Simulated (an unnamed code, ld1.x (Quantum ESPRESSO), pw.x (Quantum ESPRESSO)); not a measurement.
**From atom to crystal: PAW potential for Ce (Z = 58)**

```json
{
  "Element": "Ce (Z = 58)",
  "Generator": "ld1.x (Quantum ESPRESSO) 7.5",
  "Type": "PAW",
  "Functional": "PBEsol",
  "Relativity": "scalar-relativistic",
  "Frozen core": "[Kr] 4d10",
  "Valence charge": "12",
  "Reference configuration": "4f1 5s2 5p6 5d1 6s2 6p0",
  "Partial waves": "5s (bound): rcut 2.10, rcutus 2.70 bohr; 6s (bound): rcut 2.10, rcutus 2.70 bohr; 5p (bound): rcut 2.30, rcutus 2.95 bohr; 6p (bound, empty): rcut 2.30, rcutus 2.95 bohr; 5d (bound): rcut 2.50, rcutus 3.30 bohr; 5d channel at 0.25 Ry: rcut 2.50, rcutus 3.30 bohr; 4f (bound): rcut 1.30, rcutus 1.70 bohr; 4f channel at 0.15 Ry: rcut 1.30, rcutus 1.70 bohr",
  "Local potential": "all-electron potential smoothed inside 3.25 bohr (lloc = -1)",
  "Core correction": "Bessel-smoothed model core inside 0.80 bohr",
  "Augmentation charge": "PSQ, inside the norm-conserving radii"
}
```

Crystal test: fcc Ce in pw.x 7.5, no spin, 12³ k-points, Fermi–Dirac smearing 0.01 Ry, cutoffs 60/540 Ry. The lattice is a test structure that the element need not adopt, and mesh and smearing are coarse. Spin polarisation and strong correlation are left out, which matters for this element.

pw.x input:

```
&control
  calculation='scf', prefix='x', pseudo_dir='./', outdir='./tmp', tstress=.true., disk_io='low'
/
&system
  ibrav=0, nat=1, ntyp=1, ecutwfc=60, ecutrho=540, nbnd=14,
  occupations='smearing', smearing='fd', degauss=0.01
/
&electrons
  conv_thr=1e-09, mixing_beta=0.4, electron_maxstep=70
/
ATOMIC_SPECIES
Ce 1.0 Ce.UPF
CELL_PARAMETERS angstrom
  0.00000000 2.30129102 2.30129102
  2.30129102 0.00000000 2.30129102
  2.30129102 2.30129102 0.00000000
ATOMIC_POSITIONS crystal
Ce 0.0000 0.0000 0.0000
K_POINTS automatic
12 12 12 0 0 0
```

```bash
pw.x < Ce.scf.in > Ce.scf.out
```

**Question.** How does the run end?

**Answer.** Failed: no self-consistency to 1e-9 Ry within 70 iterations. The largest radius (3.30 bohr) exceeds half the bond length (3.08 bohr), so the spheres overlap, which is one possible source of error among others. Atomic configuration tests: test run stopped at test 3 of 7 (negative rho). The log shows:

```
     charge density cutoff     =     540.0000  Ry
     scf convergence threshold =      1.0E-09
     Exchange-correlation= SLA  PW   PSX  PSC
     number of k points=    72  Fermi-Dirac smearing, width (Ry)=  0.0100
     iteration #  1     ecut=    60.00 Ry     beta= 0.40
     negative rho (up, down):  1.518E-02 0.000E+00
     total energy              =    -475.22926638 Ry
     estimated scf accuracy    <       0.57880947 Ry
     iteration #  2     ecut=    60.00 Ry     beta= 0.40
     negative rho (up, down):  4.875E-03 0.000E+00
     total energy              =    -475.21075574 Ry
     estimated scf accuracy    <       0.45553181 Ry
     iteration #  3     ecut=    60.00 Ry     beta= 0.40
     negative rho (up, down):  6.220E-02 0.000E+00
     total energy              =    -475.31652367 Ry
     estimated scf accuracy    <       0.23589862 Ry
     iteration #  4     ecut=    60.00 Ry     beta= 0.40
     negative rho (up, down):  4.284E-02 0.000E+00
     total energy              =    -475.33334980 Ry
     estimated scf accuracy    <       0.00375962 Ry
     [... 62 iterations left out ...]
     iteration # 67     ecut=    60.00 Ry     beta= 0.40
     negative rho (up, down):  1.298E-01 0.000E+00
     total energy              =    -475.20555072 Ry
     estimated scf accuracy    <       0.72205097 Ry
     iteration # 68     ecut=    60.00 Ry     beta= 0.40
     c_bands:  1 eigenvalues not converged
     negative rho (up, down):  3.380E-02 0.000E+00
     total energy              =    -475.29890446 Ry
     estimated scf accuracy    <       0.20267664 Ry
     iteration # 69     ecut=    60.00 Ry     beta= 0.40
     negative rho (up, down):  3.273E-02 0.000E+00
     total energy              =    -475.33750568 Ry
     estimated scf accuracy    <       0.02254583 Ry
     iteration # 70     ecut=    60.00 Ry     beta= 0.40
     negative rho (up, down):  3.593E-02 0.000E+00
     total energy              =    -475.33822885 Ry
     estimated scf accuracy    <       0.02285450 Ry
     convergence NOT achieved after  70 iterations: stopping
```
